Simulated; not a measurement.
Structure: B4SbAs3 as one 8-atom ordering (P-43m) on the zincblende lattice, at its r2SCAN minimum. It is cubic, P-43m (No. 215); a = 4.905 Å in the conventional setting, 14.76 Å³ an atom. As is surrounded by 4 B at 2.10 Å; B is surrounded by 3 As at 2.10 Å and 1 Sb at 2.20 Å; Sb is surrounded by 4 B at 2.20 Å.

```
As B Sb
1.0
     4.90548    0.00000    0.00000
     0.00000    4.90548    0.00000
     0.00000    0.00000    4.90548
As B Sb
3 4 1
Direct
  0.50000 0.00000 0.00000
  0.00000 0.50000 0.00000
  0.00000 0.00000 0.50000
  0.24052 0.75948 0.75948
  0.75948 0.24052 0.75948
  0.75948 0.75948 0.24052
  0.24052 0.24052 0.24052
  0.50000 0.50000 0.50000
```

The questions ask for values computed with an electronic-structure code on this geometry. No magnetic order. The prototype was imposed, so other structures may be more stable.

Given (6×6×6 mesh): With PBE the valence top lies at Γ and the conduction bottom at Γ–X (0.40 of the way from Γ), 1.01 eV higher; the smallest vertical gap, at Γ, is 1.16 eV.

Q: Estimate the gap with PBE+SOC on 6×6×6.

A: With PBE+SOC the valence top lies at Γ and the conduction bottom at Γ–X (0.40 of the way from Γ), 0.93 eV higher; the smallest vertical gap, at Γ, is 1.08 eV. The gap differs by -0.08 eV from PBE's.

Q: How does the gap change from PBE to r2SCAN (6×6×6)?

A: r2SCAN gives an indirect gap of 1.16 eV, from Γ to Γ–X (0.40 of the way from Γ); the least direct gap is 1.31 eV at Γ. The gap differs by +0.15 eV from PBE's.

Q: Order these levels by the gap that they give, smallest first.
A. HSE06
B. r2SCAN
C. PBE0
D. PBE

A: D (1.01 eV), B (1.16 eV), A (1.60 eV), C (2.27 eV).

Q: How strongly does the crystal screen a field with clamped ions (r2SCAN)?

A: The electronic dielectric tensor ε∞ is 9.85 in all directions. Born charges, averaged over directions: As +0.44, B -0.58, Sb +1.03 e.

Only the levels marked +SOC include spin-orbit coupling.

Where an edge lies off the special points, it is a point of the mesh or the k point where a search put PBE's edge or least direct gap, reused for the other functionals, whose own edges may lie a little apart.

The meshes of the hybrids are coarse, so their gaps aren't converged to the digits shown.

Cost: 8 timed runs behind this (inputs of 8 atoms) took 2.1 to 36 s of wall time each (median 8.2 s), on 4 threads of AMD EPYC 9R45 (Zen 5). Among them: PBE band structure, 2.1 s; r2SCAN single point, 2.4 s; PBE relaxation, 3.8 s; r2SCAN relaxation, 7.4 s; HSE06 single point, 35 s; PBE0 single point, 36 s. Launch command: `dft run input.yaml --threads 4 --pin off --max-ram 6451MiB --backend cpu --events-out ev --progress --plain --runs-dir out`. The times give a sense of scale, and aren't a controlled comparison. The hosts were shared, so the times are rough. The program was a development build.
